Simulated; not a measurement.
# Polymorphs of ZnCd3O

All numbers below come from DFT PBE, scalar-relativistic, plane waves, PAW. Settings: cutoff 420 eV, Γ-centred meshes spaced at most about 0.3 Å⁻¹, and about 0.25 Å⁻¹ or finer for metals (2π included), Gaussian smearing. Spin is collinear in cells that carry moments; the others ran without spin or lost their moments.

The zero of energy is the elements' standard structures at the same level (O₂ as a molecule); no fitted shifts are applied.

These are static total energies at zero pressure. Larger cells and other orderings weren't all tried, so the list isn't exhaustive. The magnetic state reached may not be the lowest.

Invented guesses were relaxed alike, and ends that match in structure, energy and magnetic state were merged. ΔE counts from the first row. Coordination counts Cd or Zn atoms around O (for each partner element, those within 1.25 times its shortest distance or 1.15 times the sum of covalent radii, where it is the nearest in units of that sum or under 1.3; the shortest distance is added where it is long for a bond). The ends were matched against large subsets of the Crystallography Open Database and the Materials Project, so a missing match doesn't prove that a structure is unreported.

```csv
#,reached from,type and space group,atoms,Å³/atom,coordination,ΔE (meV/atom),gap on mesh (eV),moments,in databases
1,LaSiPt3 type (P4mm),P4mm (No. 99),5,21.0,O 5,0,0.00,none,no match
2,random cell,"antiperovskite, Pm-3m (No. 221)",5,19.9,O 6,105,0.00,none,no match
3,random cell,Pmmm (No. 47),5,27.8,O 2 from 2.5 Å,622,0.00,none,no match
4,random cell,"antiperovskite, Pm-3m (No. 221)",5,25.8,O 12 from 3.6 Å,660,0.00,"parallel, 1.1 μB",no match
```

The lowest: Space group P4mm (No. 99), tetragonal, a = 4.078 Å, c = 6.309 Å. Zn has 8 Cd at 2.97–2.98 Å; Cd on a site of symmetry 2mm has 2 O at 2.36 Å, 4 Cd at 2.88 Å and 2 Zn at 2.97 Å; Cd on a site of symmetry 4mm has 1 O at 2.22 Å and 4 Zn at 2.98 Å; O is surrounded by 1 Cd at 2.22 Å and 4 Cd at 2.36 Å. Its energy over the elements is −0.15 eV/atom. A negative formation energy is needed for stability but isn't enough: competing phases decide. An observed structure of this formula, if there is one, may be missing.

```
Zn Cd O
1.0
     4.07775    0.00000    0.00000
     0.00000    4.07775    0.00000
     0.00000    0.00000    6.30929
Zn Cd O
1 3 1
Direct
  0.50000 0.50000 0.54032
  0.50000 0.00000 0.19867
  0.00000 0.50000 0.19867
  0.00000 0.00000 0.65959
  0.00000 0.00000 0.01097
```

The second: Space group Pm-3m (No. 221), cubic, a = 4.638 Å. Around Zn lie 12 Cd at 3.28 Å; Cd has 2 O at 2.32 Å, 4 Zn at 3.28 Å and 8 Cd at 3.28 Å; O is surrounded by 6 Cd at 2.32 Å. Counting Cd or Zn atoms around O, the first has O 5 and the second has O 6. Cells relaxed within their symmetry can be saddle points. Some types were kept out of the candidates beforehand, so the set may lack a known form.
